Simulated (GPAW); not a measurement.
Runs of GPAW 26.7.0 on CuO. It takes space group P4_2/mmc (No. 131, tetragonal). The conventional cell has a = 3.422 Å, b = 3.422 Å, c = 4.260 Å, α = 90.00°, β = 90.00°, γ = 90.00°. Cu (site symmetry mmm) is surrounded by 4 O at 2.02 Å. O (site symmetry -4m2) has 4 Cu at 2.02 Å and 2 O at 2.13 Å as nearest neighbours. Measurements of this composition are mostly on another form, of space group No. 15.

```csv
task,level,potentials or basis,cell,older calculator (legacy_gpaw),band path,band points,optimizer,fmax,pressure (GPa)
band structure,MS2,"GPAW PAW data sets (gpaw-data 1.2.1), pw",as given,-,"GXMGZRAZ,XR,MA",100,-,-,-6.8
band structure,PBE,"GPAW PAW data sets (gpaw-data 1.2.1), pw",as given,-,"GXMGZRAZ,XR,MA",80,-,-,(a)
relaxation of cell and atoms,PBE+D4,"GPAW PAW data sets (gpaw-data 1.2.1), pw",relaxed to 2 GPa,-,-,-,BFGS,0.02 eV/Å,2.0
band structure,LDA,"the program's PAW data sets (release 1.2.1) made for this functional, pw",as given,-,"GXMGZRAZ,XR,MA",80,-,-,-13.2
band structure,r2SCAN,"GPAW PAW data sets (gpaw-data 1.2.1), pw",as given,-,"GXMGZRAZ,XR,MA",80,-,-,-6.5
band structure,SCAN,"GPAW PAW data sets (gpaw-data 1.2.1), pw",as given,-,"GXMGZRAZ,XR,MA",80,-,-,-7.6
band structure,revPBE,"the program's PAW data sets (release 1.2.1) made for this functional, pw",as given,-,"GXMGZRAZ,XR,MA",80,-,-,(c)
band structure,BLYP,"PAW data sets generated in the run's folder for this functional, pw",as given,-,"GXMGZRAZ,XR,MA",80,-,-,2.1
band structure,AM05,"PAW data sets generated in the run's folder for this functional, pw",as given,-,"GXMGZRAZ,XR,MA",80,-,-,-6.9
band structure,RPBE,"the program's PAW data sets (release 1.2.1) made for this functional, pw",as given,-,"GXMGZRAZ,XR,MA",80,-,-,(b)
```

Alike in all rows: no spin polarisation; k mesh 6 × 6 × 5; cutoff (eV) 800; smearing fermi-dirac 0.05 eV.

Problem. Estimate the missing entries.

Solution. (a) -1.7; (b) 3.0; (c) 1.8.

Caveats: with this Cu data set, volumes or pressures lay over 1.5 % or 2 GPa off other programs in two to four cells of ten; the run has no spin polarisation; the PAW data sets were made with another functional, which shifts forces and pressure a little (some runs); the real-space grid changes only in steps as the cell moves (some runs); pairwise dispersion overbinds metals, which lowers pressure and volume (some runs).

Run times: 10 timed runs behind this (inputs of 4 atoms) needed 3.4 to 12 min of wall time each (median 3.9 min), on one thread of Arm Neoverse V1 or Intel Xeon Platinum 8259CL (Skylake/Cascade Lake). For example: revPBE band structure, 3.4 min; RPBE band structure, 3.5 min; BLYP band structure, 3.7 min; LDA band structure, 4.1 min; MS2 band structure, 9.6 min; PBE+D4 cell relaxation, 12 min. The times give a sense of scale, and aren't a controlled comparison. The hosts were shared, so the times are rough.
